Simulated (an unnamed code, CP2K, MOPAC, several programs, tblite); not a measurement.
What each method gives for In4AsN3 (ordering on zincblende)

In4AsN3 as one 8-atom ordering (P-43m) on the zincblende lattice, relaxed with r2SCAN in the unnamed code, was computed with several methods. Space group P-43m (No. 215), cubic; conventional cell a = 5.273 Å, 18.33 Å³ an atom. Around N lie 4 In at 2.22 Å; around In lie 3 N at 2.22 Å and 1 As at 2.49 Å; around As lie 4 In at 2.49 Å. All values are calculated for a non-magnetic cell, which may be hypothetical.

```xyz
8
Lattice="5.2734 0.0000 0.0000 0.0000 5.2734 0.0000 0.0000 0.0000 5.2734" Properties=species:S:1:pos:R:3 pbc="T T T"
N     2.6367    0.0000    0.0000
In    1.1974    4.0760    4.0760
N     0.0000    2.6367    0.0000
In    4.0760    1.1974    4.0760
N     0.0000    0.0000    2.6367
In    4.0760    4.0760    1.1974
As    2.6367    2.6367    2.6367
In    1.1974    1.1974    1.1974
```

Gaps and times are for a single point on this cell; volume and bulk modulus come from each method's own relaxation or energy curve at fixed shape, which is too stiff where a cell has free coordinates or axes. Times are rough, from shared hosts (Arm Neoverse V2), and each method has its own mesh and cell size. A double dagger marks a value from a curve with shape and coordinates held. PM6 (MOPAC), PM7 (MOPAC), GFN2-xTB (tblite) treat a cluster of cells at its zone centre, which samples few k points: where these miss a band edge, the gap comes out too large for that reason alone. Gaps from k meshes are read at a limited set of points (mesh, symmetry points, PBE's band edges), so each method's own least gap may be somewhat smaller. xTB and the PM methods were fitted mostly to molecules, and can miss a solid's gap by electronvolts. Minimal bases can be far off for gaps. d marks a direct gap, i an indirect one (no mark: not told apart), a dash a value that wasn't computed or didn't pass its checks.

```csv
method,kind,gap (eV),own volume (Å³/atom),bulk modulus (GPa),atoms computed,processor time
"light PBE (260 eV, its own mesh)",light plane-wave,overlap 0.02,–,–,8,2.5 s
PM7 (MOPAC),semi-empirical,6.22,17.31‡,190‡,64,–
PM6 (MOPAC),semi-empirical,6.85,–,–,64,–
GFN2-xTB (tblite),tight binding,0,18.04‡,78‡,64,–
PBE,semilocal,overlap 0.03,18.94,93‡,8,15 s
PBE/SZV (CP2K),small basis,0,19.85‡,87‡,8,–
r2SCAN,semilocal,0,18.33,108‡,8,35 s
PBE/DZVP (CP2K),small basis,overlap 0.03,19.21‡,92‡,8,–
```

Volumes against r2SCAN's: PBE +3.3 %.

Runs without a result: GFN1-xTB (tblite) (single point).

With PBE and r2SCAN the bands overlap or touch, or nearly. Semilocal functionals can close a real gap, so this doesn't show a metal; small gaps of other methods may in turn close between the points read or with spin-orbit coupling, and the solid may be a semimetal.

No spin-orbit coupling is included; it can move band edges with weight on the heavy atoms by tenths of an eV.
